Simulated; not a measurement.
**LuNiC2 (Cm): equation of state**

An exercise on one series of results from a longer session: the logs are not shown, and one member is left open.

Program: an electronic-structure code. Level of theory: DFT PBE, scalar-relativistic, plane waves, PAW. These are calculated values, not measurements.

These runs use a low cutoff (300 eV) and a coarse mesh on purpose, to show what cheap settings give: their numbers aren't properties of the material.

## The starting structure

Symmetry: Cm, No. 8, monoclinic system. The conventional cell has a = 7.470 Å, b = 6.979 Å, c = 3.734 Å, α = 90.00°, β = 105.98°, γ = 90.00°. Lu (site symmetry m) is surrounded by 8 C at 2.59 to 2.63 Å and 6 Ni at 2.90 to 2.92 Å. Around Lu (site symmetry m) lie 8 C at 2.59 to 2.62 Å and 6 Ni at 2.91 to 2.93 Å. Ni (site symmetry 1) is surrounded by 4 C at 1.92 to 1.98 Å. C (site symmetry 1) is surrounded by 1 C at 1.38 Å and 2 Ni at 1.92 to 1.98 Å.

Structure file:

```cif
data_structure
_symmetry_space_group_name_H-M 'Cm'
_symmetry_Int_Tables_number 8
_cell_length_a 7.4702
_cell_length_b 6.9792
_cell_length_c 3.7336
_cell_angle_alpha 90.000
_cell_angle_beta 105.982
_cell_angle_gamma 90.000
_cell_volume 187.13
loop_
_atom_site_label
_atom_site_type_symbol
_atom_site_symmetry_multiplicity
_atom_site_Wyckoff_symbol
_atom_site_fract_x
_atom_site_fract_y
_atom_site_fract_z
_atom_site_occupancy
Lu1 Lu 2 a 0.00312 0.50000 0.00348 1
Lu2 Lu 2 a 0.50106 0.50000 0.00139 1
Ni1 Ni 4 b 0.80764 0.25199 0.39117 1
C1 C 4 b 0.07538 0.75119 0.54808 1
C2 C 4 b 0.22899 0.75016 0.85562 1
```

An earlier run at PBE left this cell at 11.696 Å³/atom and 0.01 GPa (4×4×6 mesh).

Volume factors to run: 0.980, 1.020, 0.960, 1.040.

The first run:

Input file input.yaml:

```yaml
crystal:
  lattice:
    - [3.7100119527, -3.4661787213, 0.0112102468]
    - [3.7100119527, 3.4661787213, 0.0112102468]
    - [-1.0318717768, 0.0, 3.5621301703]
  atoms:
    - { symbol: Lu, position: [0.4968775812, 0.4968775812, 0.9965212451] }
    - { symbol: Lu, position: [-0.0010594587, -0.0010594587, -0.0013932605] }
    - { symbol: Ni, position: [0.9403674227, 0.4443558678, 0.6088330422] }
    - { symbol: Ni, position: [0.4443558678, 0.9403674227, 0.6088330422] }
    - { symbol: C, position: [0.1734369084, 0.6758095234, 0.4519190511] }
    - { symbol: C, position: [0.6758095234, 0.1734369084, 0.4519190511] }
    - { symbol: C, position: [0.0208478087, 0.5211643465, 0.1443839144] }
    - { symbol: C, position: [0.5211643465, 0.0208478087, 0.1443839144] }
basis:
  ecutwfc: 300
  ecutrho_ratio: 4
kpoints:
  mp_grid: { grid: [4, 4, 6] }
hamiltonian:
  xc: pbe
scf:
  occupations: { method: gaussian, width: 0.05 }
output:
  forces: true
  stress: true
  eigenvalues: true
relax:
  f_tol: 0.01
  max_steps: 40
  cell: { stress_tol: 0.1, fix: [volume] }
```

Command:

```sh
dft run input.yaml --threads 2 --pin off --max-ram 5120MiB --backend cpu --events-out ev --progress --plain --runs-dir out
```

Among the steps run: Scaling the volume by 0.980; At 1.020 of the relaxed volume; Scaling the volume by 0.960; Scaling the volume by 1.040.

One table of the session follows, with a row left open; its other results are not shown here.

It belongs to the step «Energy and pressure against volume». 

| volume (Å³/atom) | energy (meV/atom) | pressure (GPa) |
| --- | --- | --- |
| 11.228 | 8.79 | 7.07 |
| 11.462 | ? | ? |
| 11.696 | 0.00 | 0.01 |
| 11.930 | 2.78 | -3.10 |
| 12.164 | 8.78 | -5.81 |

Estimate the missing values for volume (Å³/atom) = 11.462.

Worked estimate for «energy (meV/atom)». A straight line through the neighbours (11.228, 8.79) and (11.696, 0.00) gives 8.79 + (0.00 − 8.79) × (11.462 − 11.228) / (11.696 − 11.228) = 4.40; a parabola fitted to 3 rows on both sides gives 2.00.

The run gave: energy (meV/atom): 3.01; pressure (GPa): 3.36. In «energy (meV/atom)» the line misses by +1.39 and the parabola by -1.01.

Limits of these values: Warnings in the runs' records: cutoff below recommended.

Cost: 5 of the runs behind this (inputs of 8 atoms) took 55 s to 1.7 min of wall time each (median 79 s), on 2 threads of Arm Neoverse V2. The hosts were shared, and the program was a development build.
